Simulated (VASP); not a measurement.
Crystal: TePd.

```
Pd Te
1.0
     4.03477    0.00000    0.00000
    -2.01739    3.49422    0.00000
     0.00000    0.00000    3.93774
Pd Te
1 1
Cartesian
  0.0000 0.0000 0.0000
  2.0174 1.1647 1.9689
```

Measurements of this composition are mostly on another form, of space group No. 194.

| Item | Value |
| --- | --- |
| Program | VASP 6.6.1 |
| Task | relaxation of cell and atoms |
| Functional | TPSS |
| Potentials or basis | VASP PAW PBE potentials, release 64 (Pd, Te) |
| Cutoff | 600 eV |
| k mesh | 8 × 8 × 7 |
| Occupations | gaussian, width 0.05 eV |
| Spin | no spin polarisation |

At the start: pressure -12.5 GPa; volume 27.76 Å³/atom.

Task: Where does the relaxation end?

Result: Over 20 steps the energy falls by 332.3 meV/atom and the volume is 22.48 Å³/atom (-19.0 %); space group P-6m2 (No. 187, to 0.05 Å).

Step by step:
| step | energy change (eV) | largest force (eV/Å) | pressure (GPa) | volume (Å³) |
| --- | --- | --- | --- | --- |
| 1 | 0.0000 | 0.0000 | -12.45 | 55.52 |
| 2 | -0.4602 | 0.0000 | 12.40 | 39.90 |
| 3 | -0.5974 | 0.0000 | -0.01 | 43.96 |
| 4 | -0.5974 | 0.0000 | 0.47 | 43.74 |
| 5 | -0.6055 | 0.0000 | 0.51 | 43.83 |
| 6 | -0.6238 | 0.0000 | 0.70 | 44.03 |
| 7 | -0.6599 | 0.0000 | 1.39 | 44.19 |
| 8 | -0.1841 | 0.0000 | 11.11 | 43.47 |
| 9 | -0.6606 | 0.0000 | 1.48 | 44.19 |
| 10 | -0.6602 | 0.0000 | -1.68 | 45.80 |
| 11 | -0.6644 | 0.0000 | -0.13 | 44.97 |
| 12 | -0.6646 | 0.0000 | -0.10 | 44.98 |
| 13 | -0.6647 | 0.0000 | -0.06 | 44.99 |
| 14 | -0.6646 | 0.0000 | -0.09 | 44.99 |
| 15 | -0.6646 | 0.0000 | -0.08 | 44.99 |
| 16 | -0.6646 | 0.0000 | -0.07 | 44.99 |
| 17 | -0.6646 | 0.0000 | -0.04 | 44.99 |
| 18 | -0.6646 | 0.0000 | -0.08 | 44.99 |
| 19 | -0.6646 | 0.0000 | 0.12 | 44.90 |
| 20 | -0.6647 | 0.0000 | 0.00 | 44.96 |

Final structure:
```
Pd Te
1.0
     4.05828    0.00000    0.00000
    -2.02914    3.51458    0.00000
     0.00000    0.00000    3.15211
Pd Te
1 1
Cartesian
  0.0000 0.0000 0.0000
  2.0291 1.1715 1.5761
```

Caveat: the volume moved by over 15 % at a fixed basis, so the end points are rough; the PAW data sets were made with another functional, which shifts forces and pressure a little.

The TPSS cell relaxation behind this (2 atoms in its input) took 22 min of wall time on one MPI rank of Intel Xeon Platinum 8259CL (Skylake/Cascade Lake). Command: `mpirun -np 1 vasp_std > vasp.out`. The host was shared with other jobs, which can slow a run.
